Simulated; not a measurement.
# Stability test of a CdW2 cell

Level of theory: DFT PBE, scalar-relativistic, plane waves, PAW. Plane waves to 420 eV, a k mesh through Γ of 8×8×8 on the computed 6-atom cell and Gaussian smearing (0.10 eV); no spin polarisation.

The cell below (6 atoms, Fd-3m (No. 227)) is relaxed within its symmetry. It is a trial structure, and others of CdW2 can lie lower.

```yaml
crystal:
  lattice:
    - [0.00000, 3.81412, 3.81412]
    - [3.81412, 0.00000, 3.81412]
    - [3.81412, 3.81412, 0.00000]
  atoms:
    - { symbol: Cd, position: [0.00000, 0.00000, 0.00000] }
    - { symbol: Cd, position: [0.25000, 0.25000, 0.25000] }
    - { symbol: W, position: [0.62500, 0.62500, 0.62500] }
    - { symbol: W, position: [0.12500, 0.62500, 0.62500] }
    - { symbol: W, position: [0.62500, 0.62500, 0.12500] }
    - { symbol: W, position: [0.62500, 0.12500, 0.62500] }
```

For the test it was strained at random by about 1.5 %, the atoms were moved at random (σ = 0.15 Å), and all was relaxed without symmetry on a coarse k mesh with 0.1 eV smearing.

For metals, differences of a few meV/atom aren't resolved. Spin–orbit coupling is left out.

Task: Does it come back?

Result: It returns to Fd-3m (No. 227), within 1 meV/atom of the start's energy. So it is a local minimum, stable against the distortions that fit this cell and this draw; softer or longer ones aren't excluded.

Cost: 3 runs of about 8.6 core-minutes in all, on Intel Xeon Platinum 8259CL (Skylake/Cascade Lake) (shared hosts).